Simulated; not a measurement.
# What DFT gives for MgB$_{7}$P$_{8}$

```xyz
16
Lattice="0.0000 4.5680 4.5680 4.5680 0.0000 4.5680 4.5680 4.5680 0.0000" Properties=species:S:1:pos:R:3 pbc="T T T"
Mg    0.0000    0.0000    0.0000
B     2.2840    2.2840    0.0000
B     2.2840    0.0000    2.2840
B     4.5680    2.2840    2.2840
B     0.0000    2.2840    2.2840
B     2.2840    4.5680    2.2840
B     2.2840    2.2840    4.5680
B     4.5680    4.5680    4.5680
P     1.1223    1.1223    1.1223
P     3.4457    3.4457    1.1223
P     3.4457    1.1223    3.4457
P     5.7100    3.4260    3.4260
P     1.1223    3.4457    3.4457
P     3.4260    5.7100    3.4260
P     3.4260    3.4260    5.7100
P     5.7100    5.7100    5.7100
```

Level: r2SCAN, collinear spin; 500 eV; 5×5×5 Γ-centred mesh; fermi-dirac occupations (width 0.0665 eV); the program, fixed geometry.

The state carries no moments; the state need not be the lowest.

Task: Where is the largest force?

Result: The largest is on P10 (and as large on other atoms): 9.95 eV/Å, components (-5.75, -5.75, 5.75). It makes 180° with the line to a nearest neighbour, Mg1 at 1.94 Å, pointing away from it.

Task: Is it stable against the elements?

Result: 0.14 eV an atom against the elements' usual phases (free molecules for gases, crystals otherwise, with no correction for O₂ or N₂), so at this geometry it isn't bound against them. Relaxing would lower it.

Task: Is the cell too large or too small?

Result: The pressure is 19.6 GPa (compression positive), so with the atoms held at these fractions the cell would first expand; the forces are large, so a full relaxation may end otherwise.

Task: Which element gives electrons and which takes them?

Result: Bader charges in e: Mg +1.51, B +0.53 to +0.59, P -0.73 to -0.59. In the mean Mg gives up most and P takes most.

Task: What happens at the Fermi level?

Result: It is a metal, with about 3.1 states/eV a cell as the mean within 0.25 eV of the Fermi level, mostly P p (68 %) and B p (24 %).

Origin: a cell with a point defect, so it need not be a known compound. Caveats: atoms or cell far from equilibrium.

Cost: the run behind this (16 atoms in its input) took 2.1 min of wall time on 2 threads (processor not recorded). The program was a development build.
